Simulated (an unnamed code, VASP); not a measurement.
# InP: VASP beside the unnamed code

One calculation is typed for both programs; each brings its own data sets. How far apart do they land? The cell is taken from a series of runs on this material, whose earlier steps may have relaxed, scaled, displaced or heated it; both programs get it as it stands.

Calculated with the unnamed code; plane waves, with VASP 6.6.1 beside it; LDA.

## (1) The starting structure

Symmetry: F-43m, No. 216, cubic system. Conventional cell: a = 5.826 Å, b = 5.826 Å, c = 5.826 Å, α = 90.00°, β = 90.00°, γ = 90.00°. Nearest to In lie 4 P at 2.52 Å. Nearest to P lie 4 In at 2.52 Å. It derives from GaP. Farther neighbours are not listed.

## (2) the unnamed code: single point, LDA

The unnamed code runs on its default PAW (the set named soft_2) files.

With cell and atoms fixed, the geometry can't cause a difference; cores, projectors, grids and the points listed under the comparison can.

Contents of input.yaml:

```yaml
crystal:
  lattice:
    - [-5.8255354022, 5.8255354022, -5.8255354022]
    - [5.8255354022, 5.8255354022, 5.8255354022]
    - [5.8255354022, -5.8255354022, -5.8255354022]
  atoms:
    - { symbol: In, position: [0.0, 0.0, 0.0] }
    - { symbol: In, position: [0.25, 0.5, 0.25] }
    - { symbol: In, position: [0.5, 0.0, 0.5] }
    - { symbol: In, position: [0.75, 0.5, 0.75] }
    - { symbol: In, position: [0.75, 0.25, 0.0] }
    - { symbol: In, position: [0.0, 0.75, 0.25] }
    - { symbol: In, position: [0.25, 0.25, 0.5] }
    - { symbol: In, position: [0.5, 0.75, 0.75] }
    - { symbol: In, position: [0.5, 0.5, 0.0] }
    - { symbol: In, position: [0.75, 0.0, 0.25] }
    - { symbol: In, position: [0.0, 0.5, 0.5] }
    - { symbol: In, position: [0.25, 0.0, 0.75] }
    - { symbol: In, position: [0.25, 0.75, 0.0] }
    - { symbol: In, position: [0.5, 0.25, 0.25] }
    - { symbol: In, position: [0.75, 0.75, 0.5] }
    - { symbol: In, position: [0.0, 0.25, 0.75] }
    - { symbol: P, position: [0.0, 0.25, 0.0] }
    - { symbol: P, position: [0.25, 0.75, 0.25] }
    - { symbol: P, position: [0.5, 0.25, 0.5] }
    - { symbol: P, position: [0.75, 0.75, 0.75] }
    - { symbol: P, position: [0.75, 0.5, 0.0] }
    - { symbol: P, position: [0.0, 0.0, 0.25] }
    - { symbol: P, position: [0.25, 0.5, 0.5] }
    - { symbol: P, position: [0.5, 0.0, 0.75] }
    - { symbol: P, position: [0.5, 0.75, 0.0] }
    - { symbol: P, position: [0.75, 0.25, 0.25] }
    - { symbol: P, position: [0.0, 0.75, 0.5] }
    - { symbol: P, position: [0.25, 0.25, 0.75] }
    - { symbol: P, position: [0.25, 0.0, 0.0] }
    - { symbol: P, position: [0.5, 0.5, 0.25] }
    - { symbol: P, position: [0.75, 0.0, 0.5] }
    - { symbol: P, position: [0.0, 0.5, 0.75] }
kpoints:
  mp_grid: { grid: [4, 4, 4] }
  band_path:
    path:
      - [[0.0, 0.0, 0.0], [0.5, 0.0, 0.0]]
      - [[0.0, 0.5, 0.0], [0.0, 0.0, 0.0], [0.0, 0.0, 0.5]]
      - [[0.5, 0.5, 0.5], [0.0, 0.0, 0.0]]
    npoints: 10
hamiltonian:
  xc: lda
scf:
  occupations: { method: fermi_dirac, width: 0.02 }
  n_extra_bands: 14
output:
  eigenvalues: true
  write_density: true
  write_potential: true
  elf: true
  volumetric_format: npy
```

Command:

```console
$ dft run input.yaml --threads 2 --pin off --max-ram 92160MiB --backend cuda --devices 1 --max-vram 13GiB --events-out ev --progress --plain --runs-dir out
```

Numbers of over 12 decimals in the logs are rounded to 6 here.

What it wrote:

```text
scf.n_extra_bands = 14 over 144 filled bands (N_el = 288.0): the run solves 158 bands
GPUs: using 1 of 1 available (devices: 1).
Engine: dft, x86_64-unknown-linux-gnu
Pseudopotentials: kind: paw
Pseudopotential: In, paw, valence charge 13, recommended cutoff 420 eV (normal), In.paw
Pseudopotential: P, paw, valence charge 5, recommended cutoff 420 eV (normal), P.paw
Functional definition: SPW92
  exchange = slater_x
  correlation = pw_c
device memory: the entry about to start is reckoned to put 6.7 GiB on a device that reports 54.6 GiB free (of which the cap on the GPU budget leaves the run 13.0 GiB)
GPU FFT provider: cuFFT
GPU libraries: cuBLAS 13.8.2, cuFFT 12.4.0, cuSOLVER 12.3.4
Crystal: 32 atoms, lattice volume = 790.802 Å³
Basis set: ecut = 420 eV, 15587 PW (Γ)
Bands: 158, of which v1, the nominal top of the filled ones, is band 144 counted from 1 (143 counted from 0)
Symmetry: 384 space group operations
Space group: F-43m (ITA 216), of the structure as read, at distance tolerance 9.2e-5 Å
k-points: 8 of 64 (time reversal used)
Non-local potential: In, projectors of the file, l = 0: 2, l = 1: 2, l = 2: 2, l = 3: 2
Non-local potential: P, projectors of the file, l = 0: 2, l = 1: 2, l = 2: 2
PAW form: soft (Blöchl's): semilocal exchange-correlation on the pseudo side does not see the compensation charge
PAW frozen core: In, regenerated for the run's functional, and the local potential with it (the file was generated under x = pbe(κ = 0.804, μ = 0.219515), c = pbe(β = 0.066725))
PAW frozen core: P, regenerated for the run's functional, and the local potential with it (the file was generated under x = pbe(κ = 0.804, μ = 0.219515), c = pbe(β = 0.066725))
PAW one-centre angular grid: In, 590 points (default); XC on 64 Gauss nodes
PAW one-centre angular grid: P, 110 points (default); XC on 64 Gauss nodes
Initial density: superposition of atomic densities (neutral atoms: chi_scale 0, normalization atom), corrected by the library's trained network
Initial wavefunctions: pseudopotential atomic-orbital guess
GPU buffer pool allocated for 373248 grid points (all kernels)
GPU transforms: local potential and band sums: pruned to the plane-wave sphere, on 72×72×72
Functional: x = slater, c = lda
SCF iter   1: F=—  HF=-98937.031524 eV  |F-HF|=—  |Δ(HF+E_count)|=         —  Δρ=8.38e-3  dr2=5.63e-1  ethr=1.77e-3  ⟨swp⟩=8.5  Hψ=5420  notcnv=0  defer=4
preconditioner: auto → Resta (q_TF=auto, 2.306 Å⁻¹)  ε∞=4.3  [insulator: Δε(μ)=0.520 eV  Ē_g=12.356 eV  σ=0.020 eV  W_gap=1.00  n_scr=176 (ndim 8)  ℏωp=22.4 eV  f_vac=0.018  D(μ)=0.00/eV (n_scr^D=0)  ε∞_Penn≈4.3]
SCF iter   2: F=—  HF=-98936.881650 eV  |F-HF|=—  |Δ(HF+E_count)|=   1.50e-1  Δρ=3.80e-3  dr2=1.20e-1  ethr=1.96e-4  ⟨swp⟩=2.2  Hψ=1929  notcnv=0  defer=63
SCF iter   3: F=—  HF=-98936.848688 eV  |F-HF|=—  |Δ(HF+E_count)|=   3.30e-2  Δρ=6.01e-4  dr2=2.85e-3  ethr=4.18e-5  ⟨swp⟩=3.4  Hψ=2157  notcnv=0  defer=63
SCF iter   4: F=—  HF=-98936.850034 eV  |F-HF|=—  |Δ(HF+E_count)|=   1.35e-3  Δρ=1.17e-4  dr2=2.49e-4  ethr=9.91e-7  ⟨swp⟩=2.2  Hψ=1637  notcnv=0  defer=63
SCF iter   5: F=—  HF=-98936.847410 eV  |F-HF|=—  |Δ(HF+E_count)|=   2.62e-3  Δρ=4.71e-5  dr2=3.02e-5  ethr=8.65e-8  ⟨swp⟩=2.1  Hψ=1717  notcnv=0  defer=63
SCF iter   6: F=—  HF=-98936.848406 eV  |F-HF|=—  |Δ(HF+E_count)|=   9.95e-4  Δρ=1.47e-5  dr2=1.48e-6  ethr=1.05e-8  ⟨swp⟩=2.8  Hψ=2441  notcnv=0  defer=63
SCF iter   7: F=-98936.848406 eV  HF=-98936.848406 eV  |F-HF|=8.73e-9  |Δ(HF+E_count)|=   6.88e-8  Δρ=2.15e-6  dr2=3.80e-8  ethr=3.47e-11  ⟨swp⟩=9.5  Hψ=5778  notcnv=0
SCF 1 converged in 7 iterations: F = -98936.848406 eV  dr2 = 3.80e-8
  greatest PAW one-centre occupation: 0.982 electrons in one spin orbital (limit 2), on the In atom at site 15 (counted from 0), in its partial waves of l = 2
device memory: the entry about to start is reckoned to put 5.9 GiB on a device that reports 54.7 GiB free (of which the cap on the GPU budget leaves the run 13.0 GiB)
NSCF: frozen V_eff on 43 k-points
SCF converged after 7 iterations
Free energy (F): -98936.848406 eV
Harris-Foulkes:  -98936.848406 eV  (|F-HF|=8.73e-9)
Internal energy: -98936.848406 eV  (E = F + TS)
E sigma→0 (E₀):  -98936.848406 eV
Entropy (-TS):   -0.000000 eV (-0.000 meV/atom)
Fermi energy:    7.278841 eV
--- Per-component energies (eV) ---
  E_band       = -856.969281
  E_kinetic    = 5039.341398
  E_local      = -22268.214191  (includes V_loc(G=0)·N_el)
  E_nonlocal   = 6492.281677
  E_hartree    = 8739.102764
  E_xc         = -4393.775047
  E_vxc        = -2590.350308  (∫ρ·V_xc dr)
  E_paw        = -72901.780572  (= ΣΔE_a)
  E_vpaw       = -5008.246883  (= ΣTr[D̂ρ^β])
  E_aug_tail   = 0.000465  (compensation charges beyond the density's cutoff)
  E_ewald      = -19650.235104
  E_core_change = 6.430206  (= ΣΔE_core)
  E_smearing   = -0.000000  (= −TS)
  E_closure    = 0.000000  (closes the sum)
  Σ components = -98936.848406   (vs F -98936.848406, Δ=0.00e0)
--- Band table (eV; the first three rows and the last of 8) ---
  k-point 0: bands = [... 140 lower, 5.8991, 6.9752, 6.9752, 6.9752, 7.5564, 8.5462, 8.5462, 8.5462, ... 10 higher]
  k-point 1: bands = [... 140 lower, 5.9857, 6.3758, 6.6512, 6.9178, 8.4647, 8.8366, 8.8488, 8.8488, ... 10 higher]
  k-point 2: bands = [... 140 lower, 5.8328, 5.8328, 6.7262, 6.7262, 9.1717, 9.1717, 9.2150, 9.2150, ... 10 higher]
  k-point 7: bands = [... 140 lower, 5.9574, 5.9574, 5.9574, 5.9574, 8.3267, 8.3267, 8.3267, 8.3267, ... 10 higher]
```

The job ended after 12 s (1 × NVIDIA H100 80GB HBM3 (shared by up to 6 runs) with 2 threads of AMD EPYC 7R13 (Zen 3), shared host; peak memory 1.4 GiB).

Reading the cycles: dr2 is the Hartree energy of the density residual (eV), the measure of convergence; HF is the Harris–Foulkes estimate of the energy, which meets the free energy F at convergence.

## (3) VASP: single point, LDA

The same cell, functional (in two slightly different forms), mesh and smearing now go to VASP, with its own data sets.

Lines of VASP's logs that name or quote its potential files are left out.

Contents of INCAR:

```
SYSTEM = InP
PREC = Accurate
ENCUT = 400
EDIFF = 1E-06
NELM = 120
ISMEAR = -1
SIGMA = 0.02
LREAL = Auto
ALGO = Normal
GGA = PW92
NBANDS = 168
LORBIT = 11
LWAVE = .FALSE.
LCHARG = .FALSE.
ISIF = 2
LASPH = .TRUE.
GGA_COMPAT = .FALSE.
EFERMI = MIDGAP
KPAR = 4
```

Contents of POSCAR:

```
InP
1.0
   -5.8255354022      5.8255354022     -5.8255354022
    5.8255354022      5.8255354022      5.8255354022
    5.8255354022     -5.8255354022     -5.8255354022
In P
16 16
Direct
    0.0000000000      0.0000000000      0.0000000000
    0.2500000000      0.5000000000      0.2500000000
    0.5000000000      0.0000000000      0.5000000000
    0.7500000000      0.5000000000      0.7500000000
    0.7500000000      0.2500000000      0.0000000000
    0.0000000000      0.7500000000      0.2500000000
    0.2500000000      0.2500000000      0.5000000000
    0.5000000000      0.7500000000      0.7500000000
    0.5000000000      0.5000000000      0.0000000000
    0.7500000000      0.0000000000      0.2500000000
    0.0000000000      0.5000000000      0.5000000000
    0.2500000000      0.0000000000      0.7500000000
    0.2500000000      0.7500000000      0.0000000000
    0.5000000000      0.2500000000      0.2500000000
    0.7500000000      0.7500000000      0.5000000000
    0.0000000000      0.2500000000      0.7500000000
    0.0000000000      0.2500000000      0.0000000000
    0.2500000000      0.7500000000      0.2500000000
    0.5000000000      0.2500000000      0.5000000000
    0.7500000000      0.7500000000      0.7500000000
    0.7500000000      0.5000000000      0.0000000000
    0.0000000000      0.0000000000      0.2500000000
    0.2500000000      0.5000000000      0.5000000000
    0.5000000000      0.0000000000      0.7500000000
    0.5000000000      0.7500000000      0.0000000000
    0.7500000000      0.2500000000      0.2500000000
    0.0000000000      0.7500000000      0.5000000000
    0.2500000000      0.2500000000      0.7500000000
    0.2500000000      0.0000000000      0.0000000000
    0.5000000000      0.5000000000      0.2500000000
    0.7500000000      0.0000000000      0.5000000000
    0.0000000000      0.5000000000      0.7500000000
```

Contents of KPOINTS:

```
Automatic mesh
0
Gamma
4 4 4
0 0 0
```

The projector-augmented-wave data sets are In_d and P (LDA family, release 64).

Command:

```console
$ mpirun -np 4 vasp_std
```

What it wrote:

```text
[banner, memory and clock lines left out]
running    4 mpi-ranks, on    1 nodes
[...]
|                                                                             |
|               ----> ADVICE to this user running VASP <----                  |
|                                                                             |
|     You enforced a specific xc type in the INCAR file but a different       |
|     [... a line on the potential file left out ...]
|     I HOPE YOU KNOW WHAT YOU ARE DOING!                                     |
|                                                                             |

 LDA part: xc-table for (Slater(with rela. corr.)+PW92), standard interpolation
 POSCAR, INCAR and KPOINTS ok, starting setup
[...]
entering main loop
       N       E                     dE             d eps       ncg     rms          rms(c)
DAV:   1     0.307791177895E+04    0.30779E+04   -0.10565E+05  2688   0.169E+03
DAV:   2     0.408827064053E+03   -0.26691E+04   -0.26174E+04  2688   0.490E+02
DAV:   3    -0.110705730043E+03   -0.51953E+03   -0.48951E+03  2984   0.229E+02
DAV:   4    -0.160019104747E+03   -0.49313E+02   -0.48772E+02  3336   0.677E+01
[...]
DAV:  15    -0.154704439218E+03    0.45017E-04   -0.57815E-05  3624   0.273E-02    0.180E-01
DAV:  16    -0.154704405690E+03    0.33528E-04   -0.87808E-05  3568   0.321E-02    0.293E-02
DAV:  17    -0.154704404752E+03    0.93808E-06   -0.74883E-06  2504   0.680E-03
   1 F= -.15470440E+03 E0= -.15470440E+03  d E =-.978324E-08
```

OUTCAR, selected parts (step 3):

```text
  Total        0.2494662      0.2494662      0.2494662      0.0000000     -0.0000000     -0.0000000
  in kB        0.5054227      0.5054227      0.5054227      0.0000000     -0.0000000     -0.0000000
  external PRESSURE =       0.5054227 kB  Pullay stress =       0.0000000 kB

 POSITION                                       TOTAL-FORCE (eV/Angst)
 -----------------------------------------------------------------------------------
      0.00000      0.00000      0.00000        -0.000000     -0.000000      0.000000
      2.91277      2.91277      0.00000        -0.000000      0.000000      0.000000
      0.00000      0.00000     -5.82554        -0.000000      0.000000      0.000000
      2.91277      2.91277     -5.82554        -0.000000     -0.000000      0.000000
     -2.91277      5.82554     -2.91277        -0.000000      0.000000      0.000000
      5.82554      2.91277      2.91277        -0.000000      0.000000      0.000000
      2.91277      0.00000     -2.91277        -0.000000     -0.000000      0.000000
      5.82554      2.91277     -2.91277        -0.000000     -0.000000      0.000000
      0.00000      5.82554      0.00000        -0.000000      0.000000      0.000000
     -2.91277      2.91277     -5.82554        -0.000000     -0.000000      0.000000
      5.82554      0.00000      0.00000        -0.000000     -0.000000     -0.000000
      2.91277     -2.91277     -5.82554        -0.000000      0.000000      0.000000
      2.91277      5.82554      2.91277        -0.000000     -0.000000     -0.000000
      0.00000      2.91277     -2.91277        -0.000000     -0.000000      0.000000
[...]
-----------------------------------------------------------------------------------
    total drift:                                0.000098      0.000099     -0.000098

  FREE ENERGIE OF THE ION-ELECTRON SYSTEM (eV)
  ---------------------------------------------------
  free  energy   TOTEN  =      -154.7044047523 eV

  energy  without entropy=     -154.7044047425  energy(sigma->0) =     -154.70440475

[... 3 further parts left out ...]
[key lines of the parts left out:]
E-fermi :   5.5334
```

The run ends at a pressure of 0.05 GPa.

## (4) Side by side

Known differences besides the potentials themselves: the cutoff is 420 eV in the unnamed code and 400 eV in VASP (PREC = Accurate, projectors in real space); VASP's log shows a relativistic correction to its local exchange, the unnamed code's none. Total energies have different zeros and are not compared.

Compared:

| quantity | unnamed code | VASP | difference |
| --- | --- | --- | --- |
| gap on the k mesh (eV) | 0.581 | 0.609 | -0.027 |

A gap on the mesh is an upper bound, since the band edges may lie between its points.

## (5) Results

```yaml
difference_in_gap_on_the_k_mesh_single_point_lda: -0.027 eV
```

In words: The difference in gap on the k mesh is -0.027 eV (single point, LDA), within the 0.08 eV picked in this series as the mark of a large difference. How closely two codes agree says nothing of how well the functional describes the real material.

[Lines on the potential files, build, host, timing and source positions are cut from VASP's logs without a mark.]

[Logs are printed without paths, hosts, clocks, repeated set-up lines and the standing remarks that a program may print on its own settings, such as how far it seeks lower states.]

[Hosts, paths, dates, database ids (printed as entryN), source tags and the programs' standing remarks are cut or masked in the printed files.]

[VASP runs that did not converge can be left out without a line of their own.]
